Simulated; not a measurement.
Polymorphs of RbGe₂

All numbers below come from DFT PBE, scalar-relativistic, plane waves, PAW. Settings: cutoff 420 eV, Γ-centred meshes spaced at most about 0.3 Å⁻¹, and about 0.25 Å⁻¹ or finer for metals (2π included), Gaussian smearing. No spin polarisation.

The zero of energy is the elements' standard structures at the same level; no fitted shifts are applied.

Temperature and zero-point effects are left out. Only the structures computed here compete, so a lower one can exist. For metals, differences of a few meV/atom aren't resolved.

Invented guesses were relaxed alike, and ends that match in structure were merged. ΔE counts from the first row. Coordination counts Ge atoms around Rb (those within 1.25 times the shortest such distance or 1.15 times the sum of covalent radii). The ends were matched against large subsets of the Crystallography Open Database and the Materials Project, so a missing match doesn't prove that a structure is unreported.

```csv
#,reached from,type and space group,atoms,Å³/atom,coordination,ΔE (meV/atom),gap on mesh (eV),in databases
1,ThSi2 type (I4_1/amd),"ThSi2, I4_1/amd (No. 141)",6,31.0,Rb 12,0,0.00,no match
2,"ZnCl2 type (P4_2/nmc), changed on relaxing",I4/mmm (No. 139),3,30.5,Rb 8,70,0.00,no match
3,ordered superstructure of fcc,P4/mmm (No. 123),6,28.7,Rb 9,100,0.00,no match
4,random cell with space group Pccm,Pmmm (No. 47),3,34.0,Rb 8,198,0.00,no match
5,random cell,R-3m (No. 166),3,30.7,Rb 8,207,0.00,no match
```

The lowest: Space group I4_1/amd (No. 141), tetragonal, a = 4.987 Å, c = 14.936 Å. Rb is surrounded by 4 Ge at 3.50 Å and 8 Ge at 3.75 Å; Ge is surrounded by 1 Ge at 2.56 Å, 2 Ge at 2.76 Å, 2 Rb at 3.50 Å and 4 Rb at 3.75 Å. Its energy over the elements is +0.07 eV/atom. The separate elements lie lower, so it is unstable against them. An observed structure of this formula, if there is one, may be missing.

```cif
data_structure
_symmetry_space_group_name_H-M 'P 1'
_symmetry_Int_Tables_number 1
_cell_length_a 8.2588
_cell_length_b 8.2588
_cell_length_c 8.2588
_cell_angle_alpha 144.853
_cell_angle_beta 144.853
_cell_angle_gamma 50.554
_cell_volume 185.74
loop_
_atom_site_label
_atom_site_type_symbol
_atom_site_fract_x
_atom_site_fract_y
_atom_site_fract_z
_atom_site_occupancy
Rb1 Rb 0.00000 0.00000 0.00000 1
Rb2 Rb 0.75000 0.25000 0.50000 1
Ge1 Ge 0.41447 0.41447 0.00000 1
Ge2 Ge 0.16447 0.66447 0.50000 1
Ge3 Ge 0.33553 0.83553 0.50000 1
Ge4 Ge 0.58553 0.58553 0.00000 1
```

The second: Space group I4/mmm (No. 139), tetragonal, a = 3.817 Å, c = 12.576 Å. Around Rb lie 8 Ge at 3.68 Å and 4 Rb at 3.82 Å; around Ge lie 4 Ge at 2.70 Å and 4 Rb at 3.68 Å. Counting Ge atoms around Rb, the first has Rb 12 and the second has Rb 8. The first holds Ge–Ge pairs (shortest 2.56 Å); in the second the shortest Ge–Ge distance is 2.70 Å, near bonding range too. Cells relaxed within their symmetry can be saddle points. Some types were kept out of the candidates beforehand, so the set may lack a known form.
